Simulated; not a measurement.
## Cd6HgRuPt: reading a single point

```
Ru Pt Cd Hg
1.0
     6.66203    0.02201    0.01171
    -3.31196    5.80670    0.03377
    -0.00162   -3.83513    6.24857
Ru Pt Cd Hg
1 1 6 1
Direct
  0.02419 0.98624 0.99444
  0.49527 0.02042 0.50392
  0.29926 0.14816 0.73126
  0.58964 0.85290 0.72377
  0.87325 0.47262 0.76314
  0.72878 0.83466 0.26514
  0.38365 0.13822 0.24706
  0.10948 0.52796 0.26885
  0.12315 0.26586 0.44466
```

Level: r2SCAN, no spin polarisation; 500 eV; 3×4×3 (shifted by 0.5, 0, 0.5 steps) mesh; fermi-dirac occupations (width 0.1 eV); the program, fixed geometry.

(1) Is it stable against the elements?

(2) What does the stress say?

(3) Where is the largest force?

(4) Describe some of the short contacts.

(5) What happens at the Fermi level?

(6) Give the Bader charges.

Origin: a cell with a point defect, so it need not be a known compound. Caveats: the k mesh is coarse if the cell is a metal; atoms or cell far from equilibrium.

Results:

(1) 0.65 eV an atom against the elements' usual phases (free molecules for gases, crystals otherwise, with no correction for O₂ or N₂), so at this geometry it isn't bound against them. Relaxing would lower it.

(2) The pressure is 6.0 GPa (compression positive), so with the atoms held at these fractions the cell would first expand; the forces are large, so a full relaxation may end otherwise. The principal stresses 2.2, 4.6, 11.2 GPa differ, so its shape would change too.

(3) The largest is on Cd3: 7.36 eV/Å, components (-5.48, -1.00, 4.81). It makes 175° with the line to a nearest neighbour, Pt2 at 2.24 Å, pointing away from it.

(4) Pt–Cd at 2.24 Å: least valence density 0.85 e/Å³ and ELF 0.22 there. Cd–Hg at 2.46 Å: least valence density 0.52 e/Å³ and ELF 0.19 there. Ru–Cd at 2.47 Å: least valence density 0.50 e/Å³ and ELF 0.23 there. These are pseudo-fields; inside the PAW spheres they differ from the all-electron ones.

(5) It is a metal, with about 4.8 states/eV a cell as the mean within 0.25 eV of the Fermi level, mostly Ru d (45 %) and Cd s (22 %).

(6) Bader charges in e: Cd +0.27 to +0.32, Hg -0.31, Ru -0.51, Pt -0.92. In the mean Cd gives up most and Pt takes most.

Timing: the run behind this (9 atoms in its input) took 3.4 min of wall time on 2 threads (processor not recorded). The program was a development build.
